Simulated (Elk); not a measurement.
# Turning relativity up and down in Bi (fcc type)

```
Bi
1.0
     0.00000    2.51984    2.51984
     2.51984    0.00000    2.51984
     2.51984    2.51984    0.00000
Bi
1
Direct
  0.00000 0.00000 0.00000
```

This is a prototype cell at a chosen volume, and whether it is the ground state is a separate question.

All numbers are PBE results (with spin–orbit coupling) from Elk 11.2.3 (with local patches), with a Γ-centred 13×13×13 k mesh, Fermi–Dirac smearing of 0.082 eV, R·Kmax = 7.5, lmax = 8, sphere radii Bi 2.60 bohr, no spin polarisation. Methods: all-electron APW+lo with Dirac cores.

Elk adds spin–orbit coupling in a second variation, which leaves splittings of heavy p states low (gaps of thallium halides came out 0.2 eV above those of Dirac's equation). Elk's basis wasn't converged run by run.

The speed of light is multiplied by the factor in the first column at a fixed cell: 100 is the non-relativistic limit, and factors under 1 make relativity stronger than in nature. Core levels are depths below the Fermi level (valence top where gapped); d and s states are counted within 12 eV under the Fermi level. The bcc partner has the same volume and radius and a 14×14×14 mesh; energies are extrapolated to zero smearing.

```json
{"c/c0": "1", "N(EF), interpolated DOS (states/eV/atom)": "0.67", "Bi 5s (eV)": "153.1", "Bi 5p splitting (eV)": "24.64", "filled s in the sphere (e)": "1.38", "E(fcc) − E(bcc) (meV/atom)": "?", "sphere electrons − Z, Bi": "-2.370"}
{"c/c0": "1.5", "N(EF), interpolated DOS (states/eV/atom)": "0.75", "Bi 5s (eV)": "133.3", "Bi 5p splitting (eV)": "9.18", "filled s in the sphere (e)": "1.36", "E(fcc) − E(bcc) (meV/atom)": "82.1", "sphere electrons − Z, Bi": "-2.563"}
{"c/c0": "100", "N(EF), interpolated DOS (states/eV/atom)": "0.83", "Bi 5s (eV)": "121.3", "Bi 5p splitting (eV)": "0.00", "filled s in the sphere (e)": "1.24", "E(fcc) − E(bcc) (meV/atom)": "?", "sphere electrons − Z, Bi": "-2.703"}
```

(1) Give the missing entry: row "100", column "E(fcc) − E(bcc) (meV/atom)".

(2) Give the missing entry: row "1", column "E(fcc) − E(bcc) (meV/atom)".

(3) One more run gave N(EF), interpolated DOS (states/eV/atom) = 0.81, Bi 5s (eV) = 124.1, Bi 5p splitting (eV) = 2.09, filled s in the sphere (e) = 1.27, E(fcc) − E(bcc) (meV/atom) = 104.7, sphere electrons − Z, Bi = -2.669. By which factor was the speed of light scaled?

(4) How does the Bi 5p splitting scale with c?

Answers

(1) 109.5.

(2) 27.7.

(3) 3. The s level of the table deepens steadily as c falls, which places it among the rows.

(4) From c/c0 = 1 to 1.5 it falls from 24.64 to 9.18 eV, a power of c^-2.44. First-order theory gives c^−2; the excess comes from higher orders in (Z/c)², which pull the p1/2 state in.

Run times: 8 timed runs behind this took 75 s to 1.8 min of wall time each (median 89 s), on one thread of Intel Xeon 6975P-C (Granite Rapids). Launch command: `OMP_NUM_THREADS=1 elk`. The hosts were shared with other jobs.
